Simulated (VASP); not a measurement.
# ZrS₂: self-consistent run

ZrS₂, sheet, 3 atoms in the cell. RPBE; PAW potentials S, Zr_sv (PBE set).

The cell is changed on purpose: last atom moved by 0.05 Å along z.

What the run is for: forces.

## Input

INCAR:
```
SYSTEM = ZrS2
ALGO     = Normal         ! electronic algorithm
DIPOL    = 0.5 0.5 0.499
EDIFF    = 1E-8           ! SCF threshold, eV
EFERMI   = MIDGAP       
ENCUT    = 590            ! plane-wave cutoff, eV
GGA      = RP             ! functional
GGA_COMPAT= .False.      
IDIPOL   = 3            
ISIF     = 0              ! what is computed and relaxed
ISMEAR   = 0              ! smearing method
LASPH    = .True.         ! aspherical terms in the spheres
LCHARG   = .False.        ! write CHGCAR
LDIPOL   = .True.       
LREAL    = .False.        ! projectors in reciprocal space
LWAVE    = .False.        ! write WAVECAR
NBANDS   = 34             ! bands
NELM     = 120            ! most SCF steps
PREC     = Accurate       ! precision mode
SIGMA    = 0.03           ! smearing width, eV
```

KPOINTS:
```
Automatic mesh
0
Gamma
  14 14 1
  0 0 0
```

POSCAR:
```
ZrS2
1.0
    3.6913825498      0.0000000000      0.0000000000
   -1.8456912749     -3.1968310632      0.0000000000
    0.0000000000      0.0000000000    -18.8744649004
S Zr
2 1
Direct
    1.0000000000      1.0000000000      0.4238530800
    0.3333333300      0.6666666700      0.5761469200
    0.6666666700      0.3333333300      0.4973509200
```

Commands:
```
cat potpaw_PBE.64/S/POTCAR potpaw_PBE.64/Zr_sv/POTCAR > POTCAR
mpirun -np 1 vasp_std > vasp.out
```

## Result

- Gap on the mesh (eV): 1.274
- Fermi level (eV): -2.393

Levels at the zone centre (eV from the valence top there):

| 1 | 2 | 3 |
|---|---|---|
| 0.000 | 0.000 | 1.719 |

The largest force is 0.776 eV/A.

Limits: The sheet's bonds weren't relaxed.

VASP 6.6.1 took 350 s on 1 core (Intel Xeon Platinum 8488C (Sapphire Rapids)), a shared host.
